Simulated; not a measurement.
# CoCl2, rutile type, relaxed, part 2 of 2

Wanted: the geometry at rest of CoCl2, rutile type (a structure type of another compound, with these elements put in), relaxing cell and atoms, and its electronic structure there.

DFT, PBE, with U_eff = 3.84 eV on Co d, collinear spin, plane waves, PAW. Relaxing cell and atoms. The steps go on from the part before.

## (3) The output, continued

Output, continued:

```text
SCF iter   2: F=—  HF=-14571.927834 eV  |F-HF|=—  |Δ(HF+E_count)|=   8.64e-4  Δρ=6.71e-4 (↑6.71e-4 ↓6.71e-4)  dr2=1.54e-3  dr2_m=1.89e-4  M=0.000 μB ∫|m|=5.699 μB  β_m=0.40  ethr=1.12e-5  ⟨swp⟩=2.4  Hψ=3048  notcnv=0
SCF iter   3: F=—  HF=-14571.927798 eV  |F-HF|=—  |Δ(HF+E_count)|=   3.65e-5  Δρ=3.61e-4 (↑3.61e-4 ↓3.61e-4)  dr2=4.08e-4  dr2_m=4.44e-5  M=0.000 μB ∫|m|=5.697 μB  β_m=0.58  ethr=2.48e-6  ⟨swp⟩=1.0  Hψ=2296  notcnv=0
SCF iter   4: F=—  HF=-14571.927920 eV  |F-HF|=—  |Δ(HF+E_count)|=   1.22e-4  Δρ=1.95e-4 (↑1.95e-4 ↓1.94e-4)  dr2=6.56e-5  dr2_m=1.41e-5  M=0.000 μB ∫|m|=5.695 μB  β_m=0.79  ethr=6.57e-7  ⟨swp⟩=2.0  Hψ=3270  notcnv=0
SCF iter   5: F=—  HF=-14571.927993 eV  |F-HF|=—  |Δ(HF+E_count)|=   7.28e-5  Δρ=9.57e-5 (↑9.57e-5 ↓9.56e-5)  dr2=1.28e-5  dr2_m=3.14e-6  M=0.000 μB ∫|m|=5.695 μB  β_m=0.89  ethr=1.06e-7  ⟨swp⟩=2.0  Hψ=4028  notcnv=0
SCF iter   6: F=—  HF=-14571.928011 eV  |F-HF|=—  |Δ(HF+E_count)|=   1.80e-5  Δρ=2.94e-5 (↑2.81e-5 ↓2.94e-5)  dr2=1.38e-6  dr2_m=3.87e-7  M=0.000 μB ∫|m|=5.695 μB  β_m=0.95  ethr=2.06e-8  ⟨swp⟩=2.0  Hψ=4001  notcnv=0
SCF iter   7: F=-14571.928012 eV  HF=-14571.928013 eV  |F-HF|=3.58e-7  |Δ(HF+E_count)|=   1.85e-6  Δρ=1.40e-5 (↑1.06e-5 ↓1.40e-5)  dr2=5.91e-7  dr2_m=1.15e-8  M=0.000 μB ∫|m|=5.695 μB  ethr=9.68e-10  ⟨swp⟩=10.7  Hψ=16444  notcnv=0
SCF 3 converged in 7 iterations: F = -14571.928012 eV  dr2 = 5.91e-7
relax step   3: F+E_penalty+E_count = -14571.92801231 eV  Δ(F+E_penalty+E_count) = -9.306e-3 eV  max|allowed force component| = 5.253e-2 eV/Å  Δτ_max = 0.0134 Å  P = -0.120 GPa  Ω = 126.278 Å³  energy of the carried Pulay correction = -1.189e-3 eV  (7 SCF iters, dr2 threshold 6.00e-7 eV, accepted)
[... 12 lines left out ...]
relax step   4: F+E_penalty+E_count = -14571.93251865 eV  Δ(F+E_penalty+E_count) = -4.506e-3 eV  max|allowed force component| = 2.220e-2 eV/Å  Δτ_max = 0.0118 Å  P = -0.160 GPa  Ω = 126.998 Å³  energy of the carried Pulay correction = -1.390e-3 eV  (6 SCF iters, dr2 threshold 6.00e-7 eV, accepted)
[... 12 lines left out ...]
relax step   5: F+E_penalty+E_count = -14571.93352416 eV  Δ(F+E_penalty+E_count) = -1.006e-3 eV  max|allowed force component| = 1.173e-3 eV/Å  Δτ_max = 0.0067 Å  P = +0.031 GPa  Ω = 126.960 Å³  energy of the carried Pulay correction = -1.380e-3 eV  (7 SCF iters, dr2 threshold 2.92e-7 eV, accepted)
[... 16 lines left out ...]
relax step   6: F+E_penalty+E_count = -14571.93518473 eV  Δ(F+E_penalty+E_count) = -1.661e-3 eV  max|allowed force component| = 1.206e-3 eV/Å  Δτ_max = 0.0000 Å  P = +0.048 GPa  Ω = 126.960 Å³  stress off target by 6.13e-2 GPa  SCF on the basis re-selected at this cell (its energy is not comparable with the rows above)  (10 SCF iters)
[... 15 lines left out ...]
relax step   7: F+E_penalty+E_count = -14571.93518686 eV  Δ(F+E_penalty+E_count) = -2.130e-6 eV  max|allowed force component| = 1.165e-3 eV/Å  Δτ_max = 0.0003 Å  P = +0.013 GPa  Ω = 127.107 Å³  energy of the carried Pulay correction = -3.839e-5 eV  (8 SCF iters, dr2 threshold 9.41e-9 eV, accepted)
iter 1 solved again at ethr=2.66e-7 eV; its pass at ethr=3.10e-3 eV (dr2=1.65e-4 eV) is discarded
SCF iter   1: F=—  HF=-14571.935001 eV  |F-HF|=—  |Δ(HF+E_count)|=         —  Δρ=2.68e-5 (↑2.68e-5 ↓2.68e-5)  dr2=3.10e-9  dr2_m=8.30e-7  M=0.000 μB ∫|m|=5.706 μB  β_m=0.30  ethr=2.66e-7  ⟨swp⟩=3.0  Hψ=15835  notcnv=0
eigensolver tolerance schedule: the retry pair's looser diagonalisation over-reported the residual by 53174.57 of it (diagonalisation noise at an unbounded share of the residual, at the tolerance the schedule requests for it); recorded, not acted on — ethr = c·dr2/N_el stays at c = 1.0e-1
preconditioner: auto → Resta (q_TF=auto, 2.421 Å⁻¹)  ε∞=5.0  [insulator: Δε(μ)=2.602 eV  Ē_g=11.145 eV  σ=0.067 eV  W_gap=1.00  n_scr=38 (ndim 8)  ℏωp=22.3 eV  f_vac=0.081  D(μ)=0.00/eV (n_scr^D=0)  ε∞_Penn≈5.0]
spin=Collinear: Resta preconditioning applied to the charge; magnetization (m = ρ↑ − ρ↓) channel mixes plain (no charge-response kernel on spin).
SCF iter   2: F=—  HF=-14571.935118 eV  |F-HF|=—  |Δ(HF+E_count)|=   1.17e-4  Δρ=1.87e-5 (↑1.87e-5 ↓1.87e-5)  dr2=1.39e-9  dr2_m=4.07e-7  M=0.000 μB ∫|m|=5.706 μB  β_m=0.65  ethr=5.00e-12  ⟨swp⟩=3.2  Hψ=5316  notcnv=0
SCF iter   3: F=—  HF=-14571.935227 eV  |F-HF|=—  |Δ(HF+E_count)|=   1.09e-4  Δρ=1.26e-6 (↑1.25e-6 ↓1.26e-6)  dr2=4.15e-9  dr2_m=4.33e-11  M=0.000 μB ∫|m|=5.706 μB  β_m=0.51  ethr=2.24e-12  ⟨swp⟩=3.0  Hψ=4640  notcnv=0
SCF iter   4: F=—  HF=-14571.935227 eV  |F-HF|=—  |Δ(HF+E_count)|=   1.14e-9  Δρ=2.37e-7 (↑2.32e-7 ↓2.37e-7)  dr2=9.07e-11  dr2_m=3.42e-11  M=0.000 μB ∫|m|=5.706 μB  β_m=0.62  ethr=2.24e-12  ⟨swp⟩=2.0  Hψ=4032  notcnv=0
SCF iter   5: F=-14571.935227 eV  HF=-14571.935227 eV  |F-HF|=2.07e-10  |Δ(HF+E_count)|=  8.00e-10  Δρ=1.40e-7 (↑1.40e-7 ↓1.39e-7)  dr2=3.21e-11  dr2_m=1.14e-11  M=0.000 μB ∫|m|=5.706 μB  ethr=1.00e-12  ⟨swp⟩=6.2  Hψ=9705  notcnv=0
SCF 8 converged in 5 iterations: F = -14571.935227 eV  dr2 = 3.21e-11
relax step   8: F+E_penalty+E_count = -14571.93522652 eV  Δ(F+E_penalty+E_count) = -3.966e-5 eV  max|allowed force component| = 1.161e-3 eV/Å  Δτ_max = 0.0000 Å  P = +0.012 GPa  Ω = 127.107 Å³  stress off target by 1.85e-2 GPa  SCF on the basis re-selected at this cell (its energy is not comparable with the rows above)  (5 SCF iters)
basis re-selected at this cell: Δ(F+E_penalty+E_count) = -3.966e-5 eV, ΔP = -0.000 GPa vs the last step (what re-selecting the basis moved, of the pressure what is left beyond the Pulay correction that the steps carried, after the strain that the cell walked since its last selection, with what the two solves' SCF thresholds leave and, on support functions, any second-order correction that the steps lacked; it is no measure of the basis error at this ecutwfc). This SCF's stress stands 1.85e-2 GPa from its target on what of the cell is left free (relax.cell.stress_tol is 5.00e-2 GPa) and its largest allowed force component is 1.16e-3 eV/Å (relax.f_tol is 1.00e-2 eV/Å): within both
SCF converged after 5 iterations
Magnetization: 0.0000 μB (31.0000 up, 31.0000 down)
Absolute magnetization: 5.7042 μB (∫|ρ↑−ρ↓|, with the PAW one-centre terms)
Spin contamination: 2.9667 ħ² per cell (⟨S²⟩ above its minimum at these occupations)
Per-site moments (μB) at R_I (Å): [(2.6311936660762956, 1.007523033447543), (-2.631200508303166, 1.0075278927066516), (-0.03182605184691128, 1.007527892706652), (-0.03182605184691115, 1.0075278927066516), (0.03182778377051042, 1.007523033447543), (0.03182778377051047, 1.007523033447543)]
Free energy (F): -14571.935227 eV
Harris-Foulkes:  -14571.935227 eV  (|F-HF|=2.07e-10)
Internal energy: -14571.935227 eV  (E = F + TS)
E sigma→0 (E₀):  -14571.935227 eV
Fermi energy:    5.531101 eV
--- Per-component energies (eV) ---
  E_band       = -1021.768239
  E_kinetic    = 1524.236355
  E_local      = -9917.949819  (includes V_loc(G=0)·N_el)
  E_nonlocal   = 1043.152533
  E_hartree    = 4104.625425
  E_xc         = -736.190395
  E_vxc        = -884.517526  (∫ρ·V_xc dr)
  E_hubbard    = 1.180243  (on-site DFT+U / exact-exchange correction)
  E_vhub       = -25.649052  (the Hubbard potential's part of the band-sum identity)
  E_paw        = -5673.498267  (= ΣΔE_a)
  E_vpaw       = -970.291880  (= ΣTr[D̂ρ^β])
  E_aug_tail   = 0.000548  (compensation charges beyond the density's cutoff)
  E_ewald      = -4917.491849
  E_smearing   = -0.000000  (= −TS)
  E_closure    = 0.000000  (closes the sum)
  Σ components = -14571.935227   (vs F -14571.935227, Δ=0.00e0)
--- Forces (eV/Å), atoms counted from 1 ---
  atom   1  Co     0.00000000     0.00000000     0.00000000
  atom   2  Co    -0.00000000    -0.00000000     0.00000000
  atom   3  Cl     0.00116143     0.00116143     0.00000000
  atom   4  Cl    -0.00116143    -0.00116143    -0.00000000
  atom   5  Cl     0.00103070    -0.00103070     0.00000000
  atom   6  Cl    -0.00103070     0.00103070    -0.00000000
  max |Σ_I F_I| component: 0.00e0 eV/Å
--- Stress (GPa, compression-positive) ---
        0.009188      -0.000073       0.000000
       -0.000073       0.009188       0.000000
        0.000000       0.000000       0.018523
  P = ⅓ Tr σ = 0.0123 GPa (0.123 kbar)
--- Band table (eV; the first three rows and the last of 56) ---
  k-point 0 ↑: bands = ["-92.0881", "-88.8875", "-55.6774", "-55.4140", "-54.9495", "-52.3464", "-52.2342", "-52.0606", "-10.2801", "-9.3466", "-9.3151", "-9.3010", "-1.1111", "-0.9585", "-0.9213", "-0.7821", "0.6604", "0.8116", "1.5523", "1.5676", "1.8082", "2.0126", "2.1174", "2.1543", "2.4226", "2.7607", "3.2468", "3.7937", "3.7980", "4.1329", "4.2303", "7.0746", "7.3081", "7.6816", "8.5012", "11.0214", "11.0953", "11.2937", "12.3765", "12.7941", "14.5320"]
  k-point 1 ↑: bands = ["-92.0881", "-88.8874", "-55.6774", "-55.4140", "-54.9498", "-52.3464", "-52.2342", "-52.0610", "-10.1620", "-9.3361", "-9.3067", "-9.2638", "-0.9836", "-0.8953", "-0.8244", "-0.7423", "0.5047", "0.6093", "1.4438", "1.6412", "1.7270", "1.9359", "2.0344", "2.2486", "2.2509", "2.7447", "2.8391", "3.5693", "3.6926", "3.9782", "4.0070", "7.0265", "7.2227", "7.5026", "9.1932", "11.5909", "11.8420", "12.0319", "12.2366", "13.6226", "14.4897"]
  k-point 2 ↑: bands = ["-92.0881", "-88.8874", "-55.6774", "-55.4139", "-54.9505", "-52.3464", "-52.2341", "-52.0618", "-9.8632", "-9.3445", "-9.3142", "-9.1879", "-0.9541", "-0.6725", "-0.6631", "-0.3505", "0.2525", "0.2706", "0.8365", "1.3256", "1.4944", "1.8528", "2.0169", "2.0559", "2.3128", "2.5180", "2.8950", "3.2021", "3.4958", "3.5312", "3.9156", "6.9427", "7.0079", "7.4310", "9.9395", "11.5809", "12.4520", "13.5014", "13.6092", "14.3769", "14.4001"]
  k-point 27 ↓: bands = ["-92.0882", "-88.8874", "-55.6774", "-55.4139", "-54.9508", "-52.3463", "-52.2340", "-52.0622", "-9.4999", "-9.4816", "-9.3411", "-9.1872", "-0.8722", "-0.5949", "-0.5069", "-0.4513", "-0.3382", "-0.0481", "0.4188", "0.8008", "1.2772", "1.5644", "2.1605", "2.3119", "3.1210", "3.1899", "3.3228", "3.3655", "3.4489", "3.5885", "3.7520", "6.8319", "7.0662", "7.4695", "9.4253", "9.8916", "12.1357", "12.2442", "13.3799", "13.5008", "14.5151"]
Occupation matrices written to <dir>
--- Relaxed structure (6 steps of the walk, 6 accepted, 2 SCFs on fresh bases) ---
  F+E_penalty+E_count = -14571.93522652 eV   max|allowed force component| = 1.161e-3 eV/Å   (the final SCF, on the basis selected at the relaxed cell)
  cell:  # Å, volume = 127.1067 Å³
    - [5.871772169297552, 1.6976683074715066e-6, -3.7654799341020893e-33]
    - [1.6976683074715066e-6, 5.871772169297552, -1.4951278707299158e-33]
    - [-2.5480551770565366e-33, -9.82824812720536e-34, 3.686633589346654]
  atoms:
    - { symbol: Co, position: [5.146285869928221e-20, 9.975877224783974e-20, -1.0339186346132905e-34] }
    - { symbol: Co, position: [0.5, 0.5, 0.5] }
    - { symbol: Cl, position: [0.30702149589386196, 0.30702149589386196, -3.984924655995467e-34] }
    - { symbol: Cl, position: [0.6929785041061379, 0.6929785041061379, 1.6633169708045055e-34] }
    - { symbol: Cl, position: [0.8070235465415102, 0.19297645345848974, 0.5] }
    - { symbol: Cl, position: [0.19297645345848974, 0.8070235465415102, 0.5] }
--- Löwdin populations: 6 sites ---
  site symbol       q [e]    m [muB]
     0     Co     15.8494     2.6746
     1     Co     15.8494    -2.6746
     2     Cl      7.5023    -0.0529
     3     Cl      7.5023    -0.0529
     4     Cl      7.5023     0.0529
     5     Cl      7.5023     0.0529
  spilling = 0.004712 (of n_electrons = 62.000000)
--- Bader charges: 6 sites ---
  site symbol  charge [e]  shift [e]    m [muB]
     0     Co      1.2110     0.0054     2.6823
     1     Co      1.2110     0.0054    -2.6824
     2     Cl     -0.6055     0.0027    -0.0427
     3     Cl     -0.6055     0.0027    -0.0427
     4     Cl     -0.6055     0.0027     0.0427
     5     Cl     -0.6055     0.0027     0.0427
  estimated error of the sums over rays = 3.9e-4 e
```

It took 1.9 min on 2 threads of Arm Neoverse V1, shared host; peak memory 0.61 GiB.

Relaxation path:

```csv
step,energy from step 1 (eV/cell),largest force component (eV/Å),pressure (GPa),volume (Å³)
1,0.0000,0.0198,1.52,122.11
2,-0.0197,0.0835,0.49,124.42
3,-0.0290,0.0525,-0.12,126.28
4,-0.0335,0.0222,-0.16,127.00
5,-0.0345,0.0012,0.03,126.96
6,-0.0362,0.0012,0.05,126.96
7,-0.0362,0.0012,0.01,127.11
8,-0.0362,0.0012,0.01,127.11
```

Step 1 is the start. Steps 6, 8 repeat the geometry before on a plane-wave basis chosen anew for that cell, so the energy can jump there without any move; the table keeps such jumps.

| input's cell | before | after | change |
| --- | --- | --- | --- |
| a (Å) | 5.706 | 5.872 | +2.9 % |
| b (Å) | 5.706 | 5.872 | +2.9 % |
| c (Å) | 3.751 | 3.687 | -1.7 % |
| volume (Å³/atom) | 20.35 | 21.18 | +4.1 % |

The largest move, 0.03 Å, apart from the change of the cell, is shared by several atoms, Cl5 among them.

## (4) Density of states

Counts of states in windows (eV from the Fermi level; tetrahedra), total and projected:

```csv
from,to,total,up,down,Cl p,Co s,Co d
-7.0,-6.0,6.25,3.13,3.13,1.15,0.10,4.96
-6.0,-5.0,4.71,2.36,2.36,2.26,0.31,2.05
-5.0,-4.0,5.50,2.75,2.75,2.56,0.18,2.66
-4.0,-3.0,8.52,4.26,4.26,5.72,0.08,2.57
-3.0,-2.0,7.65,3.83,3.83,5.96,0.05,1.54
-2.0,-1.0,5.35,2.67,2.67,4.57,0.01,0.74
-1.0,0.0,0.00,0.00,0.00,0.00,0.00,0.00
0.0,1.0,0.00,0.00,0.00,0.00,0.00,0.00
1.0,2.0,5.19,2.60,2.60,0.45,0.05,4.58
2.0,3.0,0.81,0.40,0.40,0.15,0.00,0.64
3.0,4.0,0.17,0.09,0.09,0.02,0.11,0.00
4.0,5.0,1.93,0.96,0.96,0.37,1.08,0.03
```

On the mesh the valence top lies at -1.30 eV and the conduction bottom at 1.30 eV on this scale.

## (5) Who holds the electrons, and the spin

Gathered by element (positive charge: electrons given up): Löwdin charges also hold the electrons that the projection spills.

```csv
element,atoms,Bader charge (e),Bader volume (Å³),Löwdin charge (e),"Bader moment, size (μB)"
Co,2,+1.21,11.4,+1.15,2.68
Cl,4,-0.61,26.1,-0.50,0.04
```

The Löwdin projection spills 0.5 % of the electrons and depends on the orbitals chosen; where it disagrees with Bader's partition, neither is an observable.

Eigenvalues of the corrected shells' occupation matrices:

```csv
atom,shell,spin,eigenvalues
Co1,d,up,0.99 1.00 1.00 1.00 1.00
Co1,d,down,0.04 0.13 0.16 0.99 0.99
Co2,d,up,0.04 0.13 0.16 0.99 0.99
Co2,d,down,0.99 1.00 1.00 1.00 1.00
```

The main site moments: Co1 up, Co2 down.

## (6) Maps of the fields

Maps in the plane spanned by a and b at height 0.000 along c (axes of the input's cell), one cell: a runs left to right (18 points from zero), b bottom to top (18 points), 90° apart. Inside the augmentation spheres the fields are the smooth ones.

Valence density. Ten steps from '0' (0.01 e/Å³) to '9' (57.20 e/Å³), finer at the low end (step k begins (100^(k/10) - 1)/99 of the way up):
```
762000000000000026
321000000000000012
000000000001221100
000000000012332100
000000000023113200
000000000022113200
000000000012232100
000000000001221000
000000000000000000
000012210000000000
000123221000000000
000231122000000000
000231132000000000
000123321000000000
000112210000000000
321000000000000012
762000000000000026
973000000000000037
```

ELF. Ten even steps from '0' (0.01) to '9' (0.99):
```
973100000013321027
332100000267775102
011100000588888610
000000002789888851
000000002788448872
000000002687348873
000000000478789873
000022200157888861
002577641014677520
016888875100222000
037898787400000000
037884378620000000
027884488720000000
015888898720000000
001688888500000111
320157776200000123
972012331000000137
993000000000000039
```

Atoms within 0.2 Å of the plane, in fractions of a and b: Co at (0.00, 0.00), Cl at (0.31, 0.31), Cl at (0.69, 0.69).

## (7) Outcome

The summary covers parts 1 to 2.

| quantity | value |
| --- | --- |
| moves | 5 |
| energy gained | 5.7 meV/atom |
| largest move | 0.03 Å (Cl) |
| space group (0.01 Å), before / after | P4_2/mnm / P4_2/mnm |
| cell | a = 5.872 Å, b = 5.872 Å, c = 3.687 Å, α = 90.00°, β = 90.00°, γ = 90.00° |
| volume | 21.18 Å³/atom (+4.1 %) |
| pressure at the end | 0.01 GPa |
| gap (mesh) | 2.60 eV, indirect |
| least direct gap | 2.65 eV |
| Bader charges | Co +1.21, Cl -0.61 e |
| net moment | 0.00 μB per cell |
| largest moment | 2.68 μB on Co (Bader basin) |

What this shows: The volume grew by 4.1 %, and the largest move of an atom is 0.03 Å apart from the change of the cell; the energy fell by 5.7 meV per atom. With 8 symmetry operations imposed, the end may be a saddle point towards distortions that break them. The levels show a gap of 2.60 eV, with the least direct gap at 2.65 eV; within 0.7 eV of the edges the states project mainly on Cl p (85 %) and Co d (14 %) below and Co d (88 %) above. By Bader's partition Co gives up most (+1.21 e) and Cl takes most (-0.61 e). The moments, up to 2.68 μB on Co, are compensated: the net moment is 0.00 μB per cell against 5.70 μB of absolute spin density.

Keep in mind: one start, so the state may not be the lowest; gaps of Fe, Co and Ni magnets can come out low on these datasets.
